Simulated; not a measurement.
This run works on a generated trial structure, not on a known crystal.

Input and command of a plane-wave DFT calculation:

```yaml
crystal:
  lattice:
    - [6.31744266, 0.0, 0.0]
    - [0.0, 6.31744266, 0.0]
    - [0.0, 0.0, 6.31744266]
  atoms:
    - { symbol: Rb, position: [0.0, 0.0, 0.29629999] }
    - { symbol: Rb, position: [0.0, 0.0, 0.70370001] }
    - { symbol: Rb, position: [0.29629999, 0.0, 0.0] }
    - { symbol: Rb, position: [0.70370001, 0.0, 0.0] }
    - { symbol: Rb, position: [0.0, 0.29629999, 0.0] }
    - { symbol: Rb, position: [0.0, 0.70370001, 0.0] }
    - { symbol: Mg, position: [0.5, 0.5, 0.5] }
basis:
  ecutwfc: 420
kpoints:
  mp_grid: { grid: [4, 4, 4] }
hamiltonian:
  xc: pbe
scf:
  occupations: { method: gaussian, width: 0.1 }
  lower_state_search: "off"
output:
  forces: true
  stress: true
  eigenvalues: true
relax:
  adjacent_minimum: "off"
  f_tol: 0.04
  max_steps: 70
  cell: { stress_tol: 0.4 }
```

```bash
dft run input.yaml --threads 1 --pin off --max-ram 2048MiB --backend cpu --events-out ev --progress --plain --runs-dir out
```

Processor: Arm Neoverse N1, 1 thread, on a host shared with other jobs.

Question: Estimate time, memory and problem size.

Answer: About 7.7 min, peak memory 1.1 GiB. It solves 39 bands at 10 k points (after reduction by symmetry) with about 25341 plane waves (on the last cell), in 143 SCF iterations over 20 ionic steps.
